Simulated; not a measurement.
An input:

```yaml
crystal:
  lattice:
    - [0.0, 2.0782552709, 2.0782552709]
    - [2.0782552709, 0.0, 2.0782552709]
    - [2.0782552709, 2.0782552709, 0.0]
  atoms:
    - { symbol: Au, position: [0.0, 0.0, 0.0] }
hamiltonian:
  xc: pbe
  pseudopotentials:
    kind: paw
    paw:
      Au: "pseudopotentials/Au.paw"
basis:
  ecutwfc: 600
  fft_grid_basis: typed
kpoints:
  mp_grid: { grid: [13, 13, 13], shift: [0, 0, 0] }
magnetization:
  spin_polarized: false
scf:
  occupations: { method: fermi_dirac, width: 0.1 }
  lower_state_search: "off"
output:
  stress: true
```

and its output:

```
Engine: dft, x86_64-unknown-linux-gnu
Pseudopotentials: kind: paw
Pseudopotential: Au, paw, valence charge 19, recommended cutoff 420 eV (normal) 
Functional definition: PBE
  parameter kappa = 0.804
  parameter beta = 0.06672455060314922
  exchange = pbe_x(kappa = kappa, mu = beta*pi^2/3)
  correlation = pbe_c(beta = beta)
Crystal: 1 atoms, lattice volume = 17.953 Å³
Basis set: ecut = 600 eV, 609 PW (Γ)
Bands: 14, of which v1, the nominal top of the filled ones, is band 10 counted from 1 (9 counted from 0)
Symmetry: 48 space group operations
Space group: Fm-3m (ITA 225), of the structure as read, at distance tolerance 2.6e-5 Å
k-points: 84 of 2197
Non-local potential: Au, projectors of the file, l = 0: 3, l = 1: 2, l = 2: 2, l = 3: 1
PAW form: soft (Blöchl's): semilocal exchange-correlation on the pseudo side does not see the compensation charge
PAW one-centre angular grid: Au, 590 points (default); XC on 64 Gauss nodes
Initial density: superposition of atomic densities (neutral atoms: chi_scale 0, normalization atom), corrected by the library's trained network
Initial wavefunctions: pseudopotential atomic-orbital guess
Functional: x = pbe(κ = 0.804, μ = 0.2195149727645171), c = pbe(β = 0.06672455060314922)
SCF iter   1: F=—  HF=-13149.334655 eV  |F-HF|=—  |Δ(HF+E_count)|=         —  Δρ=1.53e-3  dr2=8.71e-5  ethr=1.77e-3  ⟨swp⟩=4.7  Hψ=5947  notcnv=0
SCF iter   2: F=—  HF=-13149.334992 eV  |F-HF|=—  |Δ(HF+E_count)|=   3.37e-4  Δρ=8.47e-4  dr2=2.69e-5  ethr=4.58e-7  ⟨swp⟩=2.3  Hψ=2617  notcnv=0
SCF iter   3: F=—  HF=-13149.335057 eV  |F-HF|=—  |Δ(HF+E_count)|=   6.52e-5  Δρ=1.41e-4  dr2=2.95e-6  ethr=1.41e-7  ⟨swp⟩=2.0  Hψ=1610  notcnv=0
SCF iter   4: F=—  HF=-13149.335057 eV  |F-HF|=—  |Δ(HF+E_count)|=   2.08e-7  Δρ=4.11e-5  dr2=1.34e-7  ethr=1.55e-8  ⟨swp⟩=2.0  Hψ=1634  notcnv=0
iter 5 did not close the SCF: its close was put off for the readings that it lacked (scf_convergence_deferred on its scf_iter line)
SCF iter   5: F=-13149.335057 eV  HF=-13149.335057 eV  |F-HF|=4.50e-9  |Δ(HF+E_count)|=   2.24e-9  Δρ=8.08e-6  dr2=8.29e-9  ethr=7.05e-10  ⟨swp⟩=2.3  Hψ=2013  notcnv=0
SCF iter   6: F=-13149.335057 eV  HF=-13149.335057 eV  |F-HF|=4.73e-11  |Δ(HF+E_count)|=  8.84e-10  Δρ=1.03e-6  dr2=1.12e-10  ethr=4.36e-11  ⟨swp⟩=1.1  Hψ=3581  notcnv=0
SCF 1 converged in 6 iterations: F = -13149.335057 eV  dr2 = 1.12e-10
SCF converged after 6 iterations
Free energy (F): -13149.335057 eV
Harris-Foulkes:  -13149.335057 eV  (|F-HF|=4.73e-11)
Internal energy: -13149.325271 eV  (E = F + TS)
E sigma→0 (E₀):  -13149.330164 eV
Entropy (-TS):   -0.009785 eV (-9.785 meV/atom)
Fermi energy:    19.334781 eV
--- Per-component energies (eV) ---
  E_band       = -229.332910
  E_kinetic    = 604.173256
  E_local      = -1781.335713  (includes V_loc(G=0)·N_el)
  E_nonlocal   = 74.266550
  E_hartree    = 754.939624
  E_xc         = -227.685890
  E_vxc        = -274.790958  (∫ρ·V_xc dr)
  E_paw        = -9706.692016  (= ΣΔE_a)
  E_vpaw       = -361.525086  (= ΣTr[D̂ρ^β])
  E_aug_tail   = 0.000350  (compensation charges beyond the density's cutoff)
  E_ewald      = -2866.991433
  E_smearing   = -0.009785  (= −TS)
  E_closure    = 0.000000  (closes the sum)
  Σ components = -13149.335057   (vs F -13149.335057, Δ=0.00e0)
--- Stress (GPa, compression-positive) ---
        0.000272       0.000000       0.000000
        0.000000       0.000272      -0.000000
        0.000000      -0.000000       0.000272
  P = ⅓ Tr σ = 0.0003 GPa (0.003 kbar)
```

Command:

```sh
dft run input.yaml --threads 1 --pin off --max-ram 3584MiB --backend cpu --events-out ev --progress --plain --runs-dir out
```

On 1 thread of Intel(R) Xeon(R) Platinum 8259CL CPU @ 2.50GHz (Skylake/Cascade Lake) (shared host) this took about 2.7 s of wall time and 2.7 s of CPU time.
